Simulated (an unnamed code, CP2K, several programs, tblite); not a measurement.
Energy against volume for MgCd2Sb2 (CaAl2Si2 type), at fixed shape and fractional coordinates, computed by several methods (PBE and r2SCAN, where shown, with plane waves in the unnamed code); the cell shown is that of r2SCAN. With free coordinates or axes held, a curve is too stiff, and on another method's shape its minimum isn't the method's own volume. It is trigonal, P-3m1 (No. 164); conventional cell a = 4.562 Å, c = 7.427 Å, 26.77 Å³ an atom. Mg is surrounded by 6 Sb at 3.08 Å; Cd is surrounded by 4 Sb at 2.90–2.99 Å; Sb is surrounded by 4 Cd at 2.90–2.99 Å and 3 Mg at 3.08 Å. (Calculated; spin-unpolarised; the phase may be known or hypothetical.) Energies count from each curve's lowest point; fits are third-order Birch-Murnaghan.

```cif
data_structure
_symmetry_space_group_name_H-M 'P 1'
_symmetry_Int_Tables_number 1
_cell_length_a 4.5616
_cell_length_b 4.5616
_cell_length_c 7.4272
_cell_angle_alpha 90.000
_cell_angle_beta 90.000
_cell_angle_gamma 120.000
_cell_volume 133.84
loop_
_atom_site_label
_atom_site_type_symbol
_atom_site_fract_x
_atom_site_fract_y
_atom_site_fract_z
_atom_site_occupancy
Mg1 Mg 0.00000 0.00000 0.00000 1
Cd1 Cd 0.33333 0.66667 0.61907 1
Cd2 Cd 0.66667 0.33333 0.38093 1
Sb1 Sb 0.33333 0.66667 0.21610 1
Sb2 Sb 0.66667 0.33333 0.78390 1
```

**Question.** PBE/DZVP (CP2K), on the shape of the cell shown, gives
```
V (Å³/atom)  E (meV/atom)
     23.556        148.89
     25.162         56.48
     26.769         10.89
     28.375          0.00
     29.981         13.65
```
What equilibrium volume and bulk modulus follow?

**Answer.** V₀ = 28.21 Å³ an atom and B₀ = 45 GPa.

**Question.** r2SCAN, on the shape of its own relaxed cell, gives

| V (Å³/atom) | E (meV/atom) |
| --- | --- |
| 25.162 | 17.27 |
| 25.965 | 4.03 |
| 26.769 | 0.00 |
| 27.572 | 3.74 |
| 28.375 | 14.06 |

What equilibrium volume and bulk modulus follow?

**Answer.** V₀ = 26.76 Å³ an atom and B₀ = 52 GPa.

PBE/SZV (CP2K), on the shape of the cell shown:
```tsv
V (Å³/atom)	E (meV/atom)
23.556	234.03
25.162	110.29
26.769	39.21
28.375	6.61
29.981	0.00
```
The lowest point is an end point, so the minimum isn't bracketed.

light PBE (260 eV, its own mesh), on the shape of the cell shown:

| V (Å³/atom) | E (meV/atom) |
| --- | --- |
| 24.627 | 78.75 |
| 25.698 | 26.67 |
| 26.769 | 15.04 |
| 27.839 | 0.00 |
| 28.910 | 15.33 |
| 29.981 | 6.02 |

The points scatter about a smooth fit, as a low cutoff and a light mesh can make them, so no fit is quoted.

**Question.** GFN1-xTB (tblite), on the shape of the cell shown, as a cluster of 90 atoms at the zone centre, gives
```csv
V (Å³/atom),E (meV/atom)
23.556,65.13
25.162,15.56
26.769,0.00
28.375,9.89
29.981,37.34
```
What equilibrium volume and bulk modulus follow?

**Answer.** V₀ = 26.87 Å³ an atom and B₀ = 40 GPa.

Wall times, where recorded: PBE single point in the unnamed code (6 runs, 5 atoms), 0.76 to 1.1 s each on 2 threads; r2SCAN single point in the unnamed code (5 runs, 5 atoms), 7.8 to 9.3 s each on 2 threads. They ran on Arm Neoverse V2. The hosts were shared with other jobs. The unnamed code was a development build.
